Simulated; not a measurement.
Method: DFT PBE, scalar-relativistic, plane waves, PAW. Settings: cutoff 420 eV, Γ-centred meshes spaced at most about 0.3 Å⁻¹, and about 0.25 Å⁻¹ or finer for metals (2π included), Gaussian smearing. No spin polarisation.

All energies are static (0 K, no zero-point motion).

Compare these two cells of Hf₂Ti₃N₅, each relaxed at this level.

A. Space group R-3m (No. 166), trigonal, a = 3.110 Å, c = 37.650 Å. Hf has 6 N at 2.22–2.23 Å, 6 Ti at 3.11–3.14 Å and 6 Hf at 3.11 Å; Ti on a site of symmetry 3m has 6 N at 2.14–2.19 Å, 9 Ti at 2.94–3.11 Å and 3 Hf at 3.14 Å; Ti on a site of symmetry -3m is surrounded by 6 N at 2.17 Å, 6 Hf at 3.11 Å and 6 Ti at 3.11 Å; N on a site of symmetry 3m has 3 Ti at 2.19 Å and 3 Hf at 2.23 Å; N on a site of symmetry -3m is surrounded by 6 Ti at 2.14 Å; 1 more site not described.

B. Space group R-3m (No. 166), trigonal, a = 3.100 Å, c = 37.793 Å. Around Hf lie 6 N at 2.23–2.25 Å, 9 Hf at 3.10–3.26 Å and 3 Ti at 3.11 Å; Ti on a site of symmetry 3m is surrounded by 6 N at 2.15–2.17 Å, 9 Ti at 2.99–3.10 Å and 3 Hf at 3.11 Å; around Ti on a site of symmetry -3m lie 6 N at 2.15 Å; N on a site of symmetry 3m is surrounded by 6 Ti at 2.15 Å; around N on a second site of symmetry 3m lie 3 Ti at 2.17 Å and 3 Hf at 2.23 Å; 1 more site not described.

Question: Which placement of the atoms is lower in energy, and by how much?

Answer: A is lower, by 7 meV/atom. The two share one framework of sites and differ in which element sits where. A has Hf and Ti ordered on rock salt sites, space group R-3m (No. 166), 10.5 Å³/atom and no gap on its mesh; B has Hf and Ti ordered on rock salt sites, space group R-3m (No. 166), 10.5 Å³/atom and no gap. Counting N atoms around Hf and Ti (those within 1.25 times the shortest such distance or 1.15 times the sum of covalent radii, 1.27 where that leaves under three), A and B both have Hf 6, Ti 6. Both come from invented guesses.

The k mesh leaves some 4 meV/atom of noise in the energy of each metallic cell. These runs have no spin–orbit coupling, which can matter for Hf. A magnetic state wasn't ruled out in cells without spin, among them R-3m at 10.5 Å³/atom.
